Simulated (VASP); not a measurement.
# LaAs in VASP: one cell, several levels of theory, part 2 of 2

VASP 6.6.1, plane waves, PAW. The steps go on from the part before.

### 3 Single point with r2SCAN

The input, INCAR:

```
ENCUT = 520.000000
SIGMA = 0.020000
EDIFF = 1.00e-07
ALGO = Normal
METAGGA = R2SCAN
PREC = Accurate
IBRION = -1
ISIF = 2
ISMEAR = -1
NBANDS = 15
NELM = 120
NSW = 0
LASPH = .TRUE.
LCHARG = .FALSE.
LWAVE = .FALSE.
LREAL = .FALSE.
```

The input, KPOINTS:

```
KPOINTS created by Atomic Simulation Environment
0
Gamma
8 8 8
0 0 0
```

The input, KPOINTS_OPT:

```
special points
6
Reciprocal
0.0000000000 0.0000000000 0.0000000000 1
0.5000000000 0.0000000000 0.5000000000 1
0.6250000000 0.2500000000 0.6250000000 1
0.3750000000 0.3750000000 0.7500000000 1
0.5000000000 0.5000000000 0.5000000000 1
0.5000000000 0.2500000000 0.7500000000 1
```

The input, POSCAR:

```
La As
 1.0000000000000000
     0.0000000000000000    3.0365762011999999    3.1020290133000001
     3.0365762011999999    0.0000000000000000    3.1020290133000001
     3.0365762011999999    3.0365762011999999    0.0000000000000000
 La  As
   1   1
Cartesian
  0.0000000000000000  0.0000000000000000  0.0000000000000000
  3.0365762011999999  3.0365762011999999  3.1020290133000001
```

Command:

```
> mpirun -np 1 vasp_std
```

Standard output, without the iteration lines:

```text
POSCAR found type information on POSCAR LaAs
 POSCAR found :  2 types and       2 ions
 -----------------------------------------------------------------------------
|                                                                             |
|                                                                             |
|     You enforced a specific xc type in the INCAR file but a different       |
|     I HOPE YOU KNOW WHAT YOU ARE DOING!                                     |
|                                                                             |
 -----------------------------------------------------------------------------

 LDA part: xc-table for (None), standard interpolation
 POSCAR, INCAR and KPOINTS ok, starting setup
 FFT: planning ... GRIDC
 FFT: planning ... GRID_SOFT
 FFT: planning ... GRID
 WAVECAR not read
 entering main loop
 Start KPOINTS_OPT (optional k-point list driver)
k-point batch [1-6\6]
```

OSZICAR, shortened:

```text
N       E                     dE             d eps       ncg     rms          rms(c)
DAV:   1     0.969535485511E+02    0.96954E+02   -0.58396E+03  1786   0.138E+03
DAV:   2    -0.391323099916E+02   -0.13609E+03   -0.12467E+03  2258   0.208E+02
DAV:   3    -0.515378808050E+02   -0.12406E+02   -0.12025E+02  2619   0.102E+02
DAV:   4    -0.521121155633E+02   -0.57423E+00   -0.57106E+00  3182   0.167E+01
DAV:   5    -0.521315376075E+02   -0.19422E-01   -0.19415E-01  2362   0.279E+00    0.392E+00
DAV:   6    -0.480819499959E+02    0.40496E+01   -0.13636E+00  2620   0.761E+00    0.248E+00
DAV:   7    -0.481275380753E+02   -0.45588E-01   -0.10258E+00  3102   0.617E+00    0.100E+00
DAV:   8    -0.481100360130E+02    0.17502E-01   -0.22298E-01  3086   0.287E+00    0.783E-01
DAV:   9    -0.481178460477E+02   -0.78100E-02   -0.27584E-02  3047   0.131E+00    0.236E-01
DAV:  10    -0.481169295245E+02    0.91652E-03   -0.41184E-03  3093   0.538E-01    0.144E-01
[... 10 lines left out ...]
   1 F= -.48117138E+02 E0= -.48117016E+02  d E =-.242992E-03
       N       E                     dE             ncg
DAV:   1     0.184893945491E+04   -0.21721E+04      180
DAV:   2     0.103307521742E+04   -0.81586E+03      235
DAV:   3     0.956347241995E+03   -0.76728E+02      256
DAV:   4     0.953571864180E+03   -0.27754E+01      315
DAV:   5     0.953365058230E+03   -0.20681E+00      262
DAV:   6     0.953358783889E+03   -0.62743E-02      307
DAV:   7     0.953358341578E+03   -0.44231E-03      240
DAV:   8     0.953358326707E+03   -0.14871E-04      307
DAV:   9     0.953358325514E+03   -0.11929E-05      247
DAV:  10     0.953358325486E+03   -0.27376E-07      189
```

From OUTCAR:

```text
k-points           NKPTS =     59   k-points in BZ     NKDIM =     59   number of bands    NBANDS=     15

   NELECT =      16.0000    total number of electrons

   dimension x,y,z NGX =    32 NGY =   32 NGZ =   32
   dimension x,y,z NGXF=    64 NGYF=   64 NGZF=   64

  energy-cutoff  :      520.00
  volume of cell :       57.21
      direct lattice vectors                 reciprocal lattice vectors
     0.000000000  3.036576201  3.102029013    -0.164659131  0.164659131  0.161184824
     3.036576201  0.000000000  3.102029013     0.164659131 -0.164659131  0.161184824
     3.036576201  3.036576201  0.000000000     0.164659131  0.164659131 -0.161184824

 k-points in reciprocal lattice and weights: KPOINTS created by Atomic Simulation Env
   0.00000000  0.00000000  0.00000000       0.002
   0.12500000  0.00000000  0.00000000       0.016
   0.25000000  0.00000000  0.00000000       0.016
   0.37500000  0.00000000  0.00000000       0.016
   0.50000000  0.00000000  0.00000000       0.008
   0.12500000  0.12500000  0.00000000       0.004
   0.25000000  0.12500000  0.00000000       0.016
   0.37500000  0.12500000  0.00000000       0.016
[... 51 more k-points ...]

 E-fermi :   6.1619

 k-point     1 :       0.0000    0.0000    0.0000
  band No.  band energies     occupation
      1     -27.0200      2.00000
      2     -10.1491      2.00000
      3     -10.1491      2.00000
      4     -10.1427      2.00000
      5      -4.2156      2.00000
      6       6.1237      1.74189
      7       6.2021      0.23710
      8       6.2021      0.23710
      9       7.8990      0.00000
     10       8.0710      0.00000
     11       8.0710      0.00000
     12       8.7846      0.00000
     13       8.9357      0.00000
     14       8.9971      0.00000
     15       9.5661      0.00000

 k-point     2 :       0.1250    0.0000    0.0000
  band No.  band energies     occupation
      1     -27.0136      2.00000
      2     -10.2567      2.00000
      3     -10.1524      2.00000
      4     -10.1509      2.00000
      5      -4.0126      2.00000
      6       5.4285      2.00000
      7       5.6827      2.00000
      8       5.7232      2.00000
      9       8.0341      0.00000
     10       8.2025      0.00000
     11       8.2762      0.00000
     12       9.1020      0.00000
     13       9.1839      0.00000
     14       9.1974      0.00000
     15       9.5654      0.00000

 k-point     3 :       0.2500    0.0000    0.0000
  band No.  band energies     occupation
      1     -26.9981      2.00000
      2     -10.5007      2.00000
      3     -10.1664      2.00000
      4     -10.1604      2.00000
      5      -3.5203      2.00000
      6       4.1852      2.00000
      7       4.9380      2.00000
      8       4.9614      2.00000
      9       8.2142      0.00000
     10       8.6765      0.00000
     11       8.7292      0.00000
     12       9.3389      0.00000
     13       9.3737      0.00000
     14       9.3970      0.00000
     15       9.5707      0.00000

 k-point     4 :       0.3750    0.0000    0.0000
  band No.  band energies     occupation
      1     -26.9826      2.00000
      2     -10.7223      2.00000
      3     -10.1816      2.00000
      4     -10.1683      2.00000
      5      -3.0064      2.00000
      6       3.2030      2.00000
      7       4.4154      2.00000
      8       4.4216      2.00000
      9       8.5954      0.00000
     10       9.0544      0.00000
     11       9.0725      0.00000
     12       9.4059      0.00000
     13       9.4241      0.00000
     14       9.4857      0.00000
     15       9.5757      0.00000

 k-point     5 :       0.5000    0.0000    0.0000
  band No.  band energies     occupation
      1     -26.9761      2.00000
      2     -10.8088      2.00000
      3     -10.1878      2.00000
      4     -10.1716      2.00000
      5      -2.7799      2.00000
      6       2.8243      2.00000
      7       4.2326      2.00000
      8       4.2328      2.00000
      9       8.8397      0.00000
     10       9.1500      0.00000
     11       9.1590      0.00000
     12       9.4222      0.00000
     13       9.4364      0.00000
     14       9.5074      0.00000
     15       9.5778      0.00000

 k-point     6 :       0.1250    0.1250    0.0000
  band No.  band energies     occupation
      1     -27.0119      2.00000
      2     -10.2382      2.00000
      3     -10.1734      2.00000
      4     -10.1734      2.00000
      5      -3.9980      2.00000
      6       4.8886      2.00000
      7       5.9990      1.99942
      8       5.9990      1.99942
      9       7.4848      0.00000
     10       8.5629      0.00000
     11       8.5629      0.00000
     12       9.0092      0.00000
     13       9.1824      0.00000
     14       9.2395      0.00000
     15       9.5907      0.00000

 k-point     7 :       0.2500    0.1250    0.0000
  band No.  band energies     occupation
      1     -26.9998      2.00000
      2     -10.4106      2.00000
      3     -10.1938      2.00000
      4     -10.1832      2.00000
      5      -3.6866      2.00000
      6       4.1550      2.00000
      7       5.3699      2.00000
      8       5.5318      2.00000
      9       7.5358      0.00000
     10       8.8435      0.00000
     11       8.9269      0.00000
     12       9.2417      0.00000
     13       9.3481      0.00000
     14       9.3513      0.00000
     15       9.5855      0.00000

 k-point     8 :       0.3750    0.1250    0.0000
  band No.  band energies     occupation
      1     -26.9843      2.00000
      2     -10.6243      2.00000
      3     -10.2066      2.00000
      4     -10.2018      2.00000
      5      -3.2588      2.00000
      6       3.5415      2.00000
      7       4.6221      2.00000
      8       4.8759      2.00000
      9       8.0137      0.00000
     10       9.0496      0.00000
     11       9.1508      0.00000
     12       9.3689      0.00000
     13       9.3978      0.00000
     14       9.4584      0.00000
     15       9.5713      0.00000

[... the tables of k-points 9 to 59 left out ...]

  Total        1.4871596      1.4871596      0.3207011      0.0000000      0.0000000     -0.0000000
  in kB       41.6508561     41.6508561      8.9818698      0.0000000      0.0000000     -0.0000000
  external PRESSURE =      30.7611940 kB  Pullay stress =       0.0000000 kB

 POSITION                                       TOTAL-FORCE (eV/Angst)
 -----------------------------------------------------------------------------------
      0.00000      0.00000      0.00000        -0.000000      0.000000      0.000000
      3.03658      3.03658      3.10203         0.000000     -0.000000     -0.000000
 -----------------------------------------------------------------------------------
    total drift:                               -0.000000     -0.000000      0.000000

  FREE ENERGIE OF THE ION-ELECTRON SYSTEM (eV)
  ---------------------------------------------------
  free  energy   TOTEN  =       -48.1171375569 eV

  energy  without entropy=      -48.1168945650  energy(sigma->0) =      -48.11701606
```

It took 89 s on 1 MPI rank of Intel Xeon 6975P-C, shared host; peak memory 0.24 GiB.

The levels at the points of KPOINTS_OPT are read from vasprun.xml.

Band energies at the special points (eV, zero at the top of v, the last band that the electrons fill by count):

```
point    v−1      v      c   c+1
    Γ   0.00   0.00   1.70  1.87
    X  -0.41  -0.31  -0.05  3.07
    U  -1.30  -1.19   1.44  2.96
    K  -1.46  -1.19   1.47  3.01
    L  -1.97  -1.97   2.64  2.95
    W  -1.40  -1.27   2.37  2.39
```

At the r2SCAN level the bands overlap by 0.05 eV: a metal or semimetal. The pressure is 3.08 GPa; the forces vanish within 0.01 eV/Å.

### 4 What came out

This closing draws on all 2 parts.

```
 level  gap (eV)  pressure (GPa)
   PBE     -0.28            2.75
r2SCAN     -0.05            3.08
```

A negative gap is an overlap of bands.

No gap over 0.02 eV opens at any of these levels. Spin-orbit coupling is left out, though the cell holds La (Z = 57); in an element this heavy it can shift bands and gaps by tenths of an eV.
